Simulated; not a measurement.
## Na3Sb: reading a single point

```xyz
8
Lattice="5.2153 0.0000 0.0000 -2.6076 4.5166 0.0000 0.0000 0.0000 9.2126" Properties=species:S:1:pos:R:3 pbc="T T T"
Sb   -0.0003    3.0112    2.3032
Sb    2.6074    1.5054    6.9095
Na    0.0000    0.0000    2.3032
Na    0.0000    0.0000    6.9095
Na   -0.0003    3.0112    5.3709
Na    2.6074    1.5054    0.7646
Na   -0.0003    3.0112    8.4480
Na    2.6076    1.5058    3.8417
```

Method: PBE, no spin polarisation; PAW, plane waves to 420 eV, 8×8×4 Γ-centred mesh, fermi-dirac occupations (width 0.1 eV), atoms fixed.

Electronic structure: The gap is 0.64 eV, direct at the points sampled.
Forces: Nearly at rest: the largest force is 0.016 eV/Å.
Charges: Bader charges in e: Na +0.74, Sb -2.21. In the mean Na gives up most and Sb takes most.
Formation energy: -0.43 eV an atom against the elements' usual phases (free molecules for gases, crystals otherwise, with no correction for O₂ or N₂), so it is bound against them; other compounds may still compete. Relaxing would lower it.

Origin: a known structure type with other elements, at an estimated volume, so it need not be a known compound. Caveats: no spin-orbit coupling, which can shift this gap by tenths of an eV.

The run behind this (8 atoms in its input) took 87 s of wall time on one thread (processor not recorded). The program was a development build.
